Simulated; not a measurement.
# Trial structures of Be₂CdS₃: starts and ends

These are results of an electronic-structure code, DFT PBE, scalar-relativistic, plane waves, PAW, not measurements. All cells share a 420 eV cutoff and Γ-centred k meshes spaced about 0.3 Å⁻¹ or finer (0.25 for metals, 2π included). No spin polarisation in the final relaxations.

Each guess was relaxed in cell and atoms at zero pressure, within the symmetry of its start. All energies are static (0 K, no zero-point motion). Coordination counts S atoms around Be and Cd (those within 1.25 times the shortest such distance or 1.15 times the sum of covalent radii).

```json
{"guess": "1", "made from": "a cell proposed by chemical analogy", "start group": "Cc", "V start (Å³/atom)": "17.4", "end group": "Cc", "V end (Å³/atom)": "17.6", "coordination at the end": "Be 4, Cd 4", "gap on mesh (eV)": "3.02", "E over the lowest end (meV/atom)": "27"}
{"guess": "2", "made from": "a cell proposed by chemical analogy", "start group": "Imm2", "V start (Å³/atom)": "17.4", "end group": "?", "V end (Å³/atom)": "?", "coordination at the end": "?", "gap on mesh (eV)": "?", "E over the lowest end (meV/atom)": "?"}
{"guess": "3", "made from": "a cell proposed by chemical analogy", "start group": "I-4m2", "V start (Å³/atom)": "17.4", "end group": "I-4m2", "V end (Å³/atom)": "17.8", "coordination at the end": "Be 4, Cd 4", "gap on mesh (eV)": "2.58", "E over the lowest end (meV/atom)": "50"}
{"guess": "4", "made from": "a cell proposed by chemical analogy", "start group": "Cmc2_1", "V start (Å³/atom)": "17.4", "end group": "Cmc2_1", "V end (Å³/atom)": "17.5", "coordination at the end": "Be 4, Cd 4", "gap on mesh (eV)": "3.08", "E over the lowest end (meV/atom)": "0"}
```

Guess 2 as it starts:

Space group Imm2 (No. 44). a = 3.660 Å, b = 10.990 Å, c = 5.180 Å, α = 90.00°, β = 90.00°, γ = 90.00°
| atom | site | symmetry | x | y | z |
| --- | --- | --- | --- | --- | --- |
| Be | 4d | m.. | 0.5000 | 0.1670 | 0.5000 |
| Cd | 2a | mm2 | 0.0000 | 0.0000 | 0.0000 |
| S | 4d | m.. | 0.5000 | 0.3330 | 0.7500 |
| S | 2b | mm2 | 0.5000 | 0.0000 | 0.7500 |

Task: Fill in the missing row: what does this guess relax into, and where does it rank?

Result: It ends in Be and Cd ordered on zinc blende sites, space group Imm2 (No. 44), with a = 3.616 Å, b = 11.008 Å, c = 5.299 Å, 17.6 Å³/atom and a gap of 2.68 eV; its coordination is Be 4, Cd 4. It lies 21 meV/atom over the lowest end, above guess 4 and below guess 1. Counting S atoms around Be and Cd, this end and the lowest (guess 4) both have Be 4, Cd 4.

Space group Imm2 (No. 44). a = 3.616 Å, b = 11.008 Å, c = 5.299 Å, α = 90.00°, β = 90.00°, γ = 90.00°
| atom | site | symmetry | x | y | z |
| --- | --- | --- | --- | --- | --- |
| Be | 4d | m.. | 0.5000 | 0.1722 | 0.5016 |
| Cd | 2a | mm2 | 0.0000 | 0.0000 | 0.0090 |
| S | 4d | m.. | 0.5000 | 0.3103 | 0.7811 |
| S | 2b | mm2 | 0.5000 | 0.0000 | 0.6757 |

Energies over the elements count from the elements' standard structures at the same level, with no fitted energy shifts.

Task: Is the lowest end bound against the elements?

Result: Yes: its formation energy is −0.900 eV/atom. Whether it is stable depends on the other phases of the system, which aren't compared here.

Kohn–Sham gaps at this level usually fall short of measured ones. The reference form of S is held partly by dispersion forces, which this level lacks. With atoms moved at random, Cmc2_1, Imm2 and Cc came back. Without a clear test, and held by symmetry: I-4m2. A lower structure may well exist outside this small set. Some candidate types were left out of the draw beforehand, so a known form may be missing.

Cost: 8 of the runs behind this (PBE cell relaxation; inputs of 6 to 12 atoms) took 21 to 99 s of wall time each (median 56 s), on one thread of Arm Neoverse V1. Launch command: `dft run input.yaml --threads 1 --pin off --max-ram 2560MiB --backend cpu --events-out ev --progress --plain --runs-dir out`. The hosts were shared with other jobs. The program was a development build.
